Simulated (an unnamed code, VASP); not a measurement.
# Two plane-wave programs on Si

Contents of INCAR:

```
PREC = Accurate
ENCUT = 600
EDIFF = 1E-7
ISMEAR = 0
SIGMA = 0.1
LREAL = F
LASPH = T
NELM = 100
ALGO = Normal
ISIF = 3
LWAVE = F
LCHARG = F
GGA = PE
IBRION = 2
NSW = 90
EDIFFG = -0.04
```

KPOINTS

```
regular mesh
0
Gamma
  4 4 4
```

The input POSCAR:

```
Si
1.0
    5.5443959600      0.0000000000      0.0000000000
    0.0000000000      4.2680247900      0.0000000000
    0.0000000000      0.0000000000      4.5226429000
Si
8
Direct
    0.4086137200      0.2500000000      0.0000000000
    0.5913862800      0.7500000000      0.5000000000
    0.5913862800      0.7500000000      0.0000000000
    0.4086137200      0.2500000000      0.5000000000
    0.9160691800      0.5096841400      0.2500000000
    0.0839308200      0.4903158600      0.7500000000
    0.0839308200      0.0096841400      0.2500000000
    0.9160691800      0.9903158600      0.7500000000
```

Input for the unnamed code:

```yaml
crystal:
  lattice:
    - [5.54439596, 0.0, 0.0]
    - [0.0, 4.26802479, 0.0]
    - [0.0, 0.0, 4.5226429]
  atoms:
    - { symbol: Si, position: [0.40861372, 0.25, 0.0] }
    - { symbol: Si, position: [0.59138628, 0.75, 0.5] }
    - { symbol: Si, position: [0.59138628, 0.75, 0.0] }
    - { symbol: Si, position: [0.40861372, 0.25, 0.5] }
    - { symbol: Si, position: [0.91606918, 0.50968414, 0.25] }
    - { symbol: Si, position: [0.08393082, 0.49031586, 0.75] }
    - { symbol: Si, position: [0.08393082, 0.00968414, 0.25] }
    - { symbol: Si, position: [0.91606918, 0.99031586, 0.75] }
basis:
  ecutwfc: 420
kpoints:
  mp_grid: { grid: [4, 4, 4] }
hamiltonian:
  xc: pbe
scf:
  occupations: { method: gaussian, width: 0.1 }
  lower_state_search: "off"
output:
  forces: true
  stress: true
  eigenvalues: true
relax:
  adjacent_minimum: "off"
  f_tol: 0.04
  max_steps: 70
  cell: { stress_tol: 0.4 }
```

Alike in both runs: task relaxation of cell and atoms; functional PBE; k mesh 4 × 4 × 4; occupations gaussian, width 0.1 eV; no spin polarisation.

```csv
,VASP,unnamed code
version,VASP 6.6.1,unnamed code
potentials or method,"VASP PAW PBE potentials, release 64 (Si)","scalar-relativistic, plane waves, PAW"
plane-wave cutoff (eV),600,420
valence electrons in the cell,32,32
```

```tsv
	VASP	unnamed code	unnamed code less VASP
gap on the k mesh at the Fermi level, each at its own relaxed structure (eV)	none	none	-
relaxed volume (Å³/atom)	16.48	16.47	-0.009
relaxed cell length with the largest relative difference (Å)	5.701	5.690	-0.0109
energy change over the relaxation (meV/atom)	-306	-309	-2.4
```

A gap of «none» marks a metal or a gap that the smearing closes.

Caveats: the k mesh is coarse (spacing up to 0.37 Å⁻¹), so the values aren't converged; the volume moved by over 15 %.

Time and hardware:

|  | unnamed code | VASP |
| --- | --- | --- |
| wall time | 31 s | not given |
| run on | 1 thread | 1 core |
| processor | Arm Neoverse V2 | Intel Xeon Platinum 8259CL (Skylake/Cascade Lake) |
| launch command | `dft run input.yaml --threads 1 --pin off --max-ram 2560MiB --backend cpu --events-out ev --progress --plain --runs-dir out` | `mpirun -np 1 vasp_std > vasp.out` |

Each time is that of a single run on a host shared with other jobs, which can slow it. The unnamed code's time covers its whole relaxation, of 9 steps. The unnamed code was a development build. These times show the scale of the cost.
